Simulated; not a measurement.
## Trial structures of Zn4SiN: starts and ends

Theory: DFT PBE, scalar-relativistic, plane waves, PAW. Settings: cutoff 420 eV, Γ-centred meshes spaced at most about 0.3 Å⁻¹, and about 0.25 Å⁻¹ or finer for metals (2π included), Gaussian smearing. Collinear spin in cells that started with moments and kept them past the coarse steps, no spin elsewhere.

Each guess was relaxed in cell and atoms at zero pressure, within the symmetry of its start. These are static total energies at zero pressure. Coordination counts Si or Zn atoms around N (for each partner element, those within 1.25 times its shortest distance or 1.15 times the sum of covalent radii, where it is the nearest in units of that sum or under 1.3; the shortest distance is added where it is long for a bond).

```
guess     made from  start group  V start (Å³/atom)  end group  V end (Å³/atom)  coordination at the end  gap on mesh (eV)  largest moment (μB)  E over the lowest end (meV/atom)
    1   Na4SeS type       P4/mmm               15.3     P4/mmm             14.9           N 8 from 2.4 Å                 0                    -                                 0
    2  YbCu4Ni type        F-43m               13.6      F-43m             14.7          N 12 from 2.9 Å                 0                  1.1                               525
    3   HfNbB4 type       P6/mmm               12.1     P6/mmm             14.5           N 2 from 2.6 Å                 0                    -                               475
    4   random cell       P6/mmm               13.7          ?                ?                        ?                 ?                    ?                                 ?
```

Guess 4 as it starts:

```yaml
crystal:
  lattice:
    - [4.20139, 0.00000, 0.00000]
    - [-2.10069, 3.63851, 0.00000]
    - [0.00000, 0.00000, 5.37856]
  atoms:
    - { symbol: Zn, position: [0.33333, 0.66667, 0.00000] }
    - { symbol: Zn, position: [0.66667, 0.33333, 0.00000] }
    - { symbol: Zn, position: [0.00000, 0.00000, 0.22605] }
    - { symbol: Zn, position: [0.00000, 0.00000, 0.77395] }
    - { symbol: Si, position: [0.00000, 0.00000, 0.50000] }
    - { symbol: N, position: [0.00000, 0.00000, 0.00000] }
```

**Question.** Fill in the missing row: what does this guess relax into, and where does it rank?

**Answer.** It ends in space group P6/mmm (No. 191), with a = 4.205 Å, c = 8.367 Å, 21.4 Å³/atom and no gap, without spin. It lies 0.52 eV/atom over the lowest end, above guess 3 and within the noise of guess 2. Counting Si or Zn atoms around N, this end has N 2 and the lowest (guess 1) has N 8 from 2.4 Å.

```xyz
6
Lattice="4.2053 0.0000 0.0000 -2.1027 3.6419 0.0000 0.0000 0.0000 8.3667" Properties=species:S:1:pos:R:3 pbc="T T T"
Zn    0.0000    2.4280    0.0000
Zn    2.1027    1.2140    0.0000
Zn    0.0000    0.0000    1.9403
Zn    0.0000    0.0000    6.4263
Si    0.0000    0.0000    4.1833
N     0.0000    0.0000    0.0000
```

The zero of energy is the elements' standard structures at the same level (N₂ as a molecule); no fitted shifts are applied.

**Question.** Is the lowest end bound against the elements?

**Answer.** No: its formation energy is +0.37 eV/atom. It can't be a ground state, since the elements alone are lower.

For metals, differences of a few meV/atom aren't resolved. The magnetic state reached may not be the lowest. Cells relaxed within their symmetry can be saddle points. A lower structure may well exist outside this small set. Some structure types and database cells were kept out of the candidates from the start, so a known form may be missing.

Time and hardware: 4 of the runs behind this (PBE cell relaxation; inputs of 6 atoms) took 49 to 89 s of wall time each, on one thread of Intel Xeon 6975P-C (Granite Rapids). Launch command: `dft run input.yaml --threads 1 --pin off --max-ram 2560MiB --backend cpu --events-out ev --progress --plain --runs-dir out`. The hosts were shared, and the program was a development build.
